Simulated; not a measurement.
**NbSiAu: reading a single point**

```xyz
12
Lattice="6.7122 -0.0067 0.0207 -0.0039 3.9446 0.0351 0.0236 0.0683 7.5887" Properties=species:S:1:pos:R:3 pbc="T T T"
Au    1.1428    1.0109    4.4646
Au    2.4546    3.0026    0.5221
Au    4.2075    0.9954    7.0954
Au    5.6807    2.8632    3.2392
Si    5.1545    1.0933    4.7506
Si    5.1131    2.8689    1.0765
Si    1.8418    1.0474    6.6370
Si    1.4771    2.8617    2.8644
Nb    0.2687    0.9705    1.2297
Nb    3.1780    2.8946    4.9626
Nb    3.4692    1.0917    2.4618
Nb    6.6488    3.2037    6.3359
```

The numbers come from plane-wave PAW DFT: PBE, no spin polarisation, 420 eV, 3×5×3 Γ-centred k points, fermi-dirac occupations (width 0.1 eV). Nothing was relaxed.

- Formation energy: -0.16 eV an atom against the elements' usual phases (free molecules for gases, crystals otherwise, with no correction for O₂ or N₂), so it is bound against them; other compounds may still compete. Relaxing would lower it.
- Stress: The pressure is -0.2 GPa (compression positive), so with the atoms held at these fractions the cell is close to zero pressure; the forces are large, so a full relaxation may end otherwise. The principal stresses -5.2, -1.8, 6.4 GPa differ, so its shape would change too.
- Electronic structure: It is a metal, with about 5 states/eV a cell as the mean within 0.25 eV of the Fermi level, mostly Nb d (75 %).
- Forces: The largest is on Si6: 3.02 eV/Å, components (-1.00, 0.52, -2.80). It makes 169° with the line to a nearest neighbour, Au4 at 2.24 Å, pointing away from it.

Origin: a cell with some sites substituted, so it need not be a known compound. Caveats: the k mesh is coarse if the cell is a metal; atoms or cell far from equilibrium.

The run behind this (12 atoms in its input) needed 58 s of wall time on 2 threads (processor not recorded). The program was a development build.
